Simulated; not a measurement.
# SrFBr in 2 structures

2 cells of SrFBr were relaxed with r2SCAN in a PAW code. The cells were built from prototypes, so some may not be known phases; spin polarisation is off.

- Janus 1T monolayer: in-plane lattice: a = 4.110 Å, b = 4.110 Å, γ = 120.0°; thickness between the outer nuclei 2.65 Å. Sr is surrounded by 3 F at 2.52 Å and 3 Br at 2.98 Å; F is surrounded by 3 Sr at 2.52 Å; Br is surrounded by 3 Sr at 2.98 Å.
- Janus 2H monolayer: the sheet's in-plane cell has a = 3.962 Å, b = 3.962 Å (γ = 120.0°), and its outermost atoms lie 3.03 Å apart along the normal. Sr is surrounded by 3 F at 2.52 Å and 3 Br at 3.02 Å; F is surrounded by 3 Sr at 2.52 Å and 1 Br at 3.03 Å; Br is surrounded by 3 Sr at 3.02 Å and 1 F at 3.03 Å.

Energies are counted from the lowest cell, each relaxed with the functional named (k spacing about 0.3 1/Å); gaps are on the r2SCAN cells (d direct, i indirect).

| structure | a (Å) | thickness (Å) | E, r2SCAN (meV/atom) | E, PBEsol (meV/atom) | E, LDA (meV/atom) | E, PBE (meV/atom) | gap, PBE (eV) | gap, r2SCAN (eV) | gap, HSE06 (eV) | gap, PBE0 (eV) |
| --- | --- | --- | --- | --- | --- | --- | --- | --- | --- | --- |
| Janus 1T monolayer | 4.110 | 2.65 | 0 | 0 | 0 | 0 | 3.84 d (Γ) | 4.47 d (Γ) | 4.83 d (Γ) | 5.50 d (Γ) |
| Janus 2H monolayer | 3.962 | 3.03 | 156 | 140 | 140 | 146 | 3.57 d (Γ) | 4.07 d (Γ) | 4.60 d (Γ) | 5.31 d (Γ) |

Among these cells the lowest with r2SCAN is Janus 1T monolayer, 156 meV an atom below the next, Janus 2H monolayer. Other structures, not computed here, could lie lower. PBEsol, LDA, PBE agree on the lowest cell.

Against Janus 1T monolayer (HSE06 gap 4.83 eV): Janus 2H monolayer -0.23 eV at -7.1 % area.

The runs are scalar-relativistic, without spin-orbit coupling.

The meshes of the hybrids are coarse, so their gaps aren't converged to the digits shown.

For some runs the program warns that the potential is rough where the density is thin, which bears on empty states near the vacuum.

Timing: 16 timed runs behind this (inputs of 3 atoms) took 7 s to 2.6 min of wall time each (median 15 s), on 4 threads of Arm Neoverse V2 or Intel Xeon Platinum 8375C (Ice Lake). Of these: PBE band structure (2 runs), 7.4 to 7.8 s each; PBEsol relaxation (2 runs), 7 to 10 s each; r2SCAN single point (2 runs), 14 to 15 s each; r2SCAN relaxation (2 runs), 24 to 27 s each; HSE06 single point (2 runs), 2.2 to 2.6 min each; PBE0 single point (2 runs), 2.6 min each. Each time covers all that its run computed. The hosts were shared, so the times are rough. The program was a development build.
